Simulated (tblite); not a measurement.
# BiTeBr at GFN2-xTB (tblite): moving one setting at a time

Which settings matter? One reference run, then one change at a time; some changes are unwise on purpose.

Method: GFN2-xTB (tblite), atoms fixed, no spin polarisation, in tblite 0.8.0.

## Step 1: The structure to begin with

It takes space group P3m1 (No. 156, trigonal). The conventional cell has a = 4.321 Å, b = 4.321 Å, c = 30.527 Å, α = 90.00°, β = 90.00°, γ = 120.00°. Bi (site symmetry 3m) has 3 Te at 3.04 Å and 3 Br at 3.08 Å as nearest neighbours. Te (site symmetry 3m) is surrounded by 3 Bi at 3.04 Å. Br (site symmetry 3m) has 3 Bi at 3.08 Å as nearest neighbours.

Coordinates:

```
Bi Te Br
1.0
     4.32067    0.00000    0.00000
    -2.16033    3.74181    0.00000
     0.00000    0.00000   30.52733
Bi Te Br
1 1 1
Direct
  0.00000 0.00000 0.29565
  0.33333 0.66667 0.35248
  0.66667 0.33333 0.23632
```

The cell holds a single layer (1T monolayer (Janus)) with vacuum along c; the form is built, and need not be the compound's stable one.

## Step 2: The reference run

Input file run.py:

```python
import json
from ase import Atoms
from ase.build import make_supercell
from ase.units import Bohr, GPa, Hartree
from tblite.interface import Calculator

atoms = Atoms(['Bi', 'Te', 'Br'],
              cell=[[4.32066618, 0.0, 0.0], [-2.16033309, 3.74180667, 0.0], [0.0, 0.0, 30.5273284]],
              scaled_positions=[[0.0, 0.0, 0.295651738], [0.333333333, 0.666666667, 0.352478132], [0.666666667, 0.333333333, 0.23632355]],
              pbc=True)
cluster = make_supercell(atoms, [[3, 0, 0], [0, 3, 0], [0, 0, 1]])
calc = Calculator('GFN2-xTB', cluster.numbers, cluster.positions / Bohr, lattice=cluster.cell[:] / Bohr, periodic=cluster.pbc)
calc.set('temperature', 0.02 / Hartree)
calc.set('max-iter', 150)
res = calc.singlepoint()
levels = res.get('orbital-energies') * Hartree
nv = round(res.get('orbital-occupations').sum() / 2)
cells = len(cluster) // len(atoms)
out = {'energy_per_cell': res.get('energy') * Hartree / cells, 'homo': levels[nv - 1], 'lumo': levels[nv],
       'stress': (-res.get('virial') * Hartree / cluster.get_volume() / GPa).tolist(), 'charges': res.get('charges')[:len(atoms)].tolist(), 'electrons': 2 * nv / cells}
json.dump(out, open('results.json', 'w'))
for key, value in out.items():
    print(key, value)
```

Launch:

```console
python run.py
```

Output:

```text
------------------------------------------------------------
  cycle        total energy    energy error   density error
------------------------------------------------------------
      1     -84.92573644082  -8.4948920E+01   3.7833181E-01
      2     -57.30866034968   2.7617076E+01   6.5280057E-01
      3     -79.03146766428  -2.1722807E+01   3.4520160E-01
      4     -87.07594744207  -8.0444798E+00   1.3420263E-01
      5     -87.08684711749  -1.0899675E-02   6.4823412E-02
      6     -87.20940168946  -1.2255457E-01   3.8829907E-02
      7     -87.23119803709  -2.1796348E-02   2.4543896E-02
      8     -87.24319194198  -1.1993905E-02   7.7355024E-03
      9     -87.24397829080  -7.8634882E-04   2.2375931E-03
     10     -87.24402644115  -4.8150356E-05   1.2215483E-03
     11     -87.24404334676  -1.6905606E-05   7.7092375E-04
     12     -87.24405475309  -1.1406335E-05   1.7716491E-04
     13     -87.24405490244  -1.4934874E-07   6.3671751E-05
     14     -87.24405458911   3.1332979E-07   1.1555281E-04
     15     -87.24405460378  -1.4666796E-08   1.0496183E-04
     16     -87.24405487946  -2.7567938E-07   3.7386950E-05
     17     -87.24405490824  -2.8782665E-08   2.2563430E-05
     18     -87.24405492121  -1.2970986E-08   1.1577309E-05
------------------------------------------------------------

 total:                                   0.599 sec
energy_per_cell -263.78129519913796
homo -10.653194578480543
lumo -8.353954440582488
stress [[-0.24108963399629457, -1.026554947615069e-06, 3.770419172680816e-07], [-1.0265549476137012e-06, -0.24109109332899692, 6.119572193375199e-08], [3.770419172539555e-07, 6.119572191949596e-08, -0.5486097531870808]]
charges [0.6129248601967037, -0.12483298442713242, -0.4880939920337641]
electrons 18.0
```

It took 1.6 s on 1 thread of Arm Neoverse N1, shared host; peak memory 0.095 GiB.

Gap 2.30 eV. The 27 atoms of the cluster fold only a few k-points onto the zone centre, so gap and energy may not be converged in the cluster's size.

## Step 3: Change: temperature = 0.1

Changes to run.py since step 2:

```diff
@@ -12,3 +12,3 @@
 calc = Calculator('GFN2-xTB', cluster.numbers, cluster.positions / Bohr, lattice=cluster.cell[:] / Bohr, periodic=cluster.pbc)
-calc.set('temperature', 0.02 / Hartree)
+calc.set('temperature', 0.1 / Hartree)
 calc.set('max-iter', 150)
```

Launch:

```console
python run.py
```

Output:

```text
------------------------------------------------------------
  cycle        total energy    energy error   density error
------------------------------------------------------------
      1     -84.92573652852  -8.4948920E+01   3.7833181E-01
      2     -57.30866652083   2.7617070E+01   6.5280050E-01
      3     -79.03079923803  -2.1722133E+01   3.4520149E-01
      4     -87.07604122058  -8.0452420E+00   1.3419721E-01
      5     -87.08679602387  -1.0754803E-02   6.4829428E-02
      6     -87.20934461970  -1.2254860E-01   3.8841202E-02
      7     -87.23120182163  -2.1857202E-02   2.4531714E-02
      8     -87.24319086899  -1.1989047E-02   7.7419984E-03
      9     -87.24397813432  -7.8726534E-04   2.2410085E-03
     10     -87.24402655490  -4.8420573E-05   1.2234962E-03
     11     -87.24404353398  -1.6979086E-05   7.7203875E-04
     12     -87.24405497166  -1.1437680E-05   1.7791539E-04
     13     -87.24405512327  -1.5160434E-07   6.4206106E-05
     14     -87.24405481018   3.1308151E-07   1.1566541E-04
     15     -87.24405482548  -1.5298625E-08   1.0496693E-04
     16     -87.24405510106  -2.7557907E-07   3.7381012E-05
     17     -87.24405512980  -2.8741155E-08   2.2572322E-05
     18     -87.24405514278  -1.2971611E-08   1.1584922E-05
------------------------------------------------------------

 total:                                   0.598 sec
energy_per_cell -263.78129586902674
homo -10.653193630674002
lumo -8.353952450514376
stress [[-0.2410884897843963, -1.026538894326163e-06, 3.7702658322469664e-07], [-1.026538894293267e-06, -0.24108994909730644, 6.120483001378386e-08], [3.770265832330245e-07, 6.12048300487456e-08, -0.5486073798139649]]
charges [0.6129244142040986, -0.12483277631186301, -0.4880937541672192]
electrons 18.0
```

Run time: 1.5 s. Hardware: 1 thread of Arm Neoverse N1, shared host; peak memory 0.096 GiB.

Against the reference run the gap moves by 0.00 eV and the energy by 0.0 meV/atom.

## Step 4: Change: accuracy = 10.0

Changes to run.py since step 3:

```diff
@@ -12,4 +12,5 @@
 calc = Calculator('GFN2-xTB', cluster.numbers, cluster.positions / Bohr, lattice=cluster.cell[:] / Bohr, periodic=cluster.pbc)
-calc.set('temperature', 0.1 / Hartree)
+calc.set('temperature', 0.02 / Hartree)
 calc.set('max-iter', 150)
+calc.set('accuracy', 10.0)
 res = calc.singlepoint()
```

Launch:

```console
python run.py
```

Output:

```text
------------------------------------------------------------
  cycle        total energy    energy error   density error
------------------------------------------------------------
      1     -84.92573683955  -8.4948921E+01   3.7833202E-01
      2     -57.30865756415   2.7617079E+01   6.5280059E-01
      3     -79.03145736310  -2.1722800E+01   3.4520220E-01
      4     -87.07594311813  -8.0444858E+00   1.3420313E-01
      5     -87.08684415767  -1.0901040E-02   6.4823792E-02
      6     -87.20940328917  -1.2255913E-01   3.8829773E-02
      7     -87.23119859660  -2.1795307E-02   2.4543923E-02
      8     -87.24319227106  -1.1993674E-02   7.7351687E-03
      9     -87.24397861093  -7.8633988E-04   2.2374145E-03
     10     -87.24402674927  -4.8138335E-05   1.2214467E-03
     11     -87.24404365126  -1.6901986E-05   7.7085799E-04
     12     -87.24405505515  -1.1403893E-05   1.7711260E-04
     13     -87.24405520430  -1.4915423E-07   6.3644480E-05
------------------------------------------------------------

 total:                                   0.503 sec
energy_per_cell -263.78129605505444
homo -10.6530103021343
lumo -8.353695864218775
stress [[-0.24105337065743282, -9.83739807655603e-07, 3.379216113251916e-07], [-9.837398076664687e-07, -0.24105477961894325, 8.391317263291152e-08], [3.379216113532067e-07, 8.391317259109247e-08, -0.5486805097616172]]
charges [0.613008235654557, -0.12488465935823156, -0.4881480907375163]
electrons 18.0
```

It took 1.4 s on 1 thread of Arm Neoverse N1, shared host; peak memory 0.095 GiB.

Against the reference run the gap moves by 0.00 eV and the energy by 0.0 meV/atom.

## Step 5: Change: mixer-damping = 0.7

Changes to run.py since step 4:

```diff
@@ -14,3 +14,3 @@
 calc.set('max-iter', 150)
-calc.set('accuracy', 10.0)
+calc.set('mixer-damping', 0.7)
 res = calc.singlepoint()
```

Launch:

```console
python run.py
```

Output:

```text
------------------------------------------------------------
  cycle        total energy    energy error   density error
------------------------------------------------------------
      1     -84.92573644082  -8.4948920E+01   3.7833181E-01
      2     -21.78708791546   6.3138649E+01   1.0180984E+00
      3     -14.32029101142   7.4667969E+00   1.0667714E+00
      4     -81.47466045664  -6.7154369E+01   2.8916750E-01
      5     -86.94562772936  -5.4709673E+00   1.0311266E-01
      6     -86.70715474564   2.3847298E-01   1.1767946E-01
      7     -87.11865476782  -4.1150002E-01   4.6569587E-02
      8     -87.24232665902  -1.2367189E-01   1.0165855E-02
      9     -87.24089556113   1.4310979E-03   7.5069309E-03
     10     -87.24399937312  -3.1038120E-03   1.5700286E-03
     11     -87.24401147562  -1.2102493E-05   1.6030020E-03
     12     -87.24404605077  -3.4575151E-05   1.5300369E-03
     13     -87.24404412551   1.9252547E-06   1.5010046E-03
     14     -87.24404439458  -2.6906710E-07   1.4730376E-03
     15     -87.24404533101  -9.3643598E-07   1.3709594E-03
     16     -87.24404618077  -8.4975305E-07   1.2790788E-03
     17     -87.24404732711  -1.1463440E-06   1.1745334E-03
     18     -87.24404802988  -7.0277241E-07   1.1101083E-03
     19     -87.24405100835  -2.9784701E-06   8.4974168E-04
     20     -87.24405382416  -2.8158046E-06   4.6211507E-04
     21     -87.24405471277  -8.8860727E-07   2.0582315E-04
     22     -87.24405489086  -1.7809302E-07   8.4499217E-05
     23     -87.24405491479  -2.3926447E-08   4.7927482E-05
     24     -87.24405492603  -1.1247892E-08   4.1640060E-06
------------------------------------------------------------

 total:                                   0.664 sec
energy_per_cell -263.78129521371005
homo -10.653181405309823
lumo -8.35396741020707
stress [[-0.24107040603445537, -1.3679370474598738e-06, 6.774131850814281e-07], [-1.3679370474914166e-06, -0.24107226418067085, -1.1441512419959472e-07], [6.774131850341002e-07, -1.1441512422454589e-07, -0.5485845623811801]]
charges [0.6128878339834922, -0.12479400391525397, -0.4880945075784692]
electrons 18.0
```

It took 1.5 s on 1 thread of Arm Neoverse N1, shared host; peak memory 0.095 GiB.

Against the reference run the gap moves by 0.00 eV and the energy by 0.0 meV/atom.

## Step 6: Change: max-iter = 2

Changes to run.py since step 5:

```diff
@@ -13,4 +13,3 @@
 calc.set('temperature', 0.02 / Hartree)
-calc.set('max-iter', 150)
-calc.set('mixer-damping', 0.7)
+calc.set('max-iter', 2)
 res = calc.singlepoint()
```

Launch:

```console
python run.py
```

Output:

```text
[... start of the log left out ...]
------------------------------------------------------------
  cycle        total energy    energy error   density error
------------------------------------------------------------
      1     -84.92573644082  -8.4948920E+01   3.7833181E-01
      2     -57.30866034968   2.7617076E+01   6.5280057E-01
------------------------------------------------------------

 total:                                   0.419 sec
tblite.exceptions.TBLiteRuntimeError: SCF not converged in 2 cycles
```

Wall time 1.3 s (1 thread of Arm Neoverse N1, shared host); peak memory 0.096 GiB.

The run did not converge.

## Step 7: Change: cluster = 1x1x1

Changes to run.py since step 6:

```diff
@@ -10,6 +10,6 @@
               pbc=True)
-cluster = make_supercell(atoms, [[3, 0, 0], [0, 3, 0], [0, 0, 1]])
+cluster = make_supercell(atoms, [[1, 0, 0], [0, 1, 0], [0, 0, 1]])
 calc = Calculator('GFN2-xTB', cluster.numbers, cluster.positions / Bohr, lattice=cluster.cell[:] / Bohr, periodic=cluster.pbc)
 calc.set('temperature', 0.02 / Hartree)
-calc.set('max-iter', 2)
+calc.set('max-iter', 150)
 res = calc.singlepoint()
```

Launch:

```console
python run.py
```

Output:

```text
------------------------------------------------------------
  cycle        total energy    energy error   density error
------------------------------------------------------------
      1     -8.961183361788  -8.9637593E+00   5.9065038E-01
      2     -2.119821186989   6.8413622E+00   1.2085805E+00
      3     -8.222951499610  -6.1031303E+00   4.7461358E-01
      4     -9.161382780674  -9.3843128E-01   2.9168118E-01
      5     -9.097850454535   6.3532326E-02   3.2538440E-01
      6     -9.380808332933  -2.8295788E-01   1.1691926E-01
      7     -9.388783357497  -7.9750246E-03   1.1621399E-01
      8     -9.415055165786  -2.6271808E-02   6.0270817E-02
      9     -9.419016291591  -3.9611258E-03   3.7114533E-02
     10     -9.418918757196   9.7534395E-05   2.7421243E-02
     11     -9.419412271034  -4.9351384E-04   2.1796356E-02
     12     -9.419494721640  -8.2450607E-05   1.2273232E-02
     13     -9.419468551690   2.6169951E-05   4.2781970E-03
     14     -9.419505546239  -3.6994550E-05   2.6325723E-03
     15     -9.419540423512  -3.4877273E-05   1.0300187E-03
     16     -9.419545101965  -4.6784521E-06   1.1941371E-04
     17     -9.419545180030  -7.8065501E-08   7.5058534E-05
     18     -9.419545205854  -2.5823693E-08   9.6816057E-06
------------------------------------------------------------

 total:                                   0.071 sec
energy_per_cell -256.318880770465
homo -10.260633525460351
lumo -8.440910737695928
stress [[7.451873078549663, -6.682471243422029e-07, 6.757422544710348e-07], [-6.682471242912729e-07, 7.45187124610525, 1.6988349388652602e-07], [6.757422544801282e-07, 1.6988349387138933e-07, 0.39883843089163135]]
charges [0.6125834564018509, -0.14917050257450476, -0.4634129538273411]
electrons 18.0
```

It took 0.91 s on 1 thread of Arm Neoverse N1, shared host; peak memory 0.092 GiB.

Against the reference run the gap moves by -0.48 eV and the energy by +2487.5 meV/atom. One cell at the zone centre alone can't describe the crystal.

## Step 8: Change: cluster = 4x4x1

Changes to run.py since step 7:

```diff
@@ -10,3 +10,3 @@
               pbc=True)
-cluster = make_supercell(atoms, [[1, 0, 0], [0, 1, 0], [0, 0, 1]])
+cluster = make_supercell(atoms, [[4, 0, 0], [0, 4, 0], [0, 0, 1]])
 calc = Calculator('GFN2-xTB', cluster.numbers, cluster.positions / Bohr, lattice=cluster.cell[:] / Bohr, periodic=cluster.pbc)
```

Launch:

```console
python run.py
```

Output:

```text
------------------------------------------------------------
  cycle        total energy    energy error   density error
------------------------------------------------------------
      1     -151.0456680981  -1.5108688E+02   3.8088650E-01
      2     -102.7026855895   4.8342983E+01   6.4957998E-01
      3     -140.6778208508  -3.7975135E+01   3.4693286E-01
      4     -154.8623271817  -1.4184506E+01   1.3418384E-01
      5     -154.8187043968   4.3622785E-02   6.6245909E-02
      6     -155.0687561081  -2.5005171E-01   3.9158926E-02
      7     -155.1102575259  -4.1501418E-02   2.4472062E-02
      8     -155.1324965437  -2.2239018E-02   7.0487587E-03
      9     -155.1339852052  -1.4886615E-03   1.9392686E-03
     10     -155.1340654155  -8.0210329E-05   9.0277706E-04
     11     -155.1340777502  -1.2334691E-05   6.9770577E-04
     12     -155.1340906438  -1.2893618E-05   3.4454976E-04
     13     -155.1340916521  -1.0083195E-06   2.3359641E-04
     14     -155.1340908395   8.1263866E-07   2.3020058E-04
     15     -155.1340922963  -1.4568477E-06   1.0043419E-04
     16     -155.1340926821  -3.8576704E-07   3.0885820E-05
     17     -155.1340927201  -3.8018300E-08   1.1211844E-05
------------------------------------------------------------

 total:                                   1.546 sec
energy_per_cell -263.83835515917684
homo -10.684180671763713
lumo -8.371950816457664
stress [[-0.3178012577389417, -4.4015793484189057e-07, 1.315966800074153e-08], [-4.4015793486041386e-07, -0.3178019001154378, 4.385679166287933e-08], [1.3159667973516248e-08, 4.3856791668114115e-08, -0.5464714226965006]]
charges [0.6162275990527015, -0.12479503561689104, -0.4914304536310103]
electrons 18.0
```

Wall time 2.4 s (1 thread of Arm Neoverse N1, shared host); peak memory 0.11 GiB.

Against the reference run the gap moves by +0.01 eV and the energy by -19.0 meV/atom. Another cluster folds other k-points onto the zone centre, and changes which images the real-space sums reach.

## Step 9: Results

| change | ends | gap (eV) | energy (meV/atom) | pressure (GPa) | time |
| --- | --- | --- | --- | --- | --- |
| none | converged | 2.30 | 0 | – | 1.6 s |
| temperature = 0.1 | converged | 0.00 | 0.0 | – | 1.5 s |
| accuracy = 10.0 | converged | 0.00 | 0.0 | – | 1.4 s |
| mixer-damping = 0.7 | converged | 0.00 | 0.0 | – | 1.5 s |
| max-iter = 2 | not converged | – | – | – | 1.3 s |
| cluster = 1x1x1 | converged | -0.48 | +2487.5 | – | 0.91 s |
| cluster = 4x4x1 | converged | +0.01 | -19.0 | – | 2.4 s |

The first row holds values, the others changes from it. Keys are the program's: temperature in eV (tblite) or K (CP2K), cutoffs in Ry, CUTOFP in Å. Among the numerical settings, cluster = 1x1x1 moves the energy most (+2487.5 meV/atom). 1 of the 6 changes gave no result. The changed runs test settings; they are no properties of the crystal.
